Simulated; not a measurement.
The system is GePd.

```
CELL_PARAMETERS angstrom
3.17167 0.00000 0.00000
0.00000 3.17167 0.00000
0.00000 0.00000 3.17167
ATOMIC_POSITIONS crystal
Ge 0.00000 0.00000 0.00000
Pd 0.50000 0.50000 0.50000
```

The cell was built by a generator and needn't be a form met in nature.

Base run:

| Item | Value |
| --- | --- |
| Program | unnamed code |
| Functional | r2SCAN |
| Potentials or basis | built-in PAW |
| Cutoff | 500 eV (not typed: the program's choice for these potentials) |
| k mesh | 8 × 8 × 8 |
| Occupations | fermi-dirac, width 0.05 eV |
| Spin | no spin polarisation |
| Hubbard terms | Pd d U = 3 eV |

Its results: band gap on the k mesh none (metal or under the smearing width); pressure -2.6 GPa.

Q: After a change of settings the same cell gave: band gap on the k mesh none (metal or under the smearing width); pressure -1.7 GPa. Which change was it?
A. hubbard terms from Pd d U = 3 eV to Pd d U = 8 eV
B. hubbard terms from Pd d U = 3 eV to Pd d U = 5 eV
C. hubbard terms from Pd d U = 3 eV to none; hubbard projectors from ortho-atomic (the default) to none

A: B.

Caveats: U without spin polarisation on a metal has little footing; the PAW data sets come from PBE, with cores solved anew for the run's functional, which leaves a small shift of forces and pressure; the U is typed as a test and isn't derived for this compound; the density of states is complete only up to the lowest level of the last band computed.

Cost: 8 timed runs behind this (inputs of 2 atoms) needed 3.4 to 5.3 s of wall time each (median 5 s), on 2 threads of Intel Xeon Platinum 8259CL (Skylake/Cascade Lake). Launch command: `dft run input.yaml --threads 2 --pin off --max-ram 5632MiB --backend cpu --events-out ev --progress --plain --runs-dir out`. The hosts were shared with other jobs. The program was a development build.
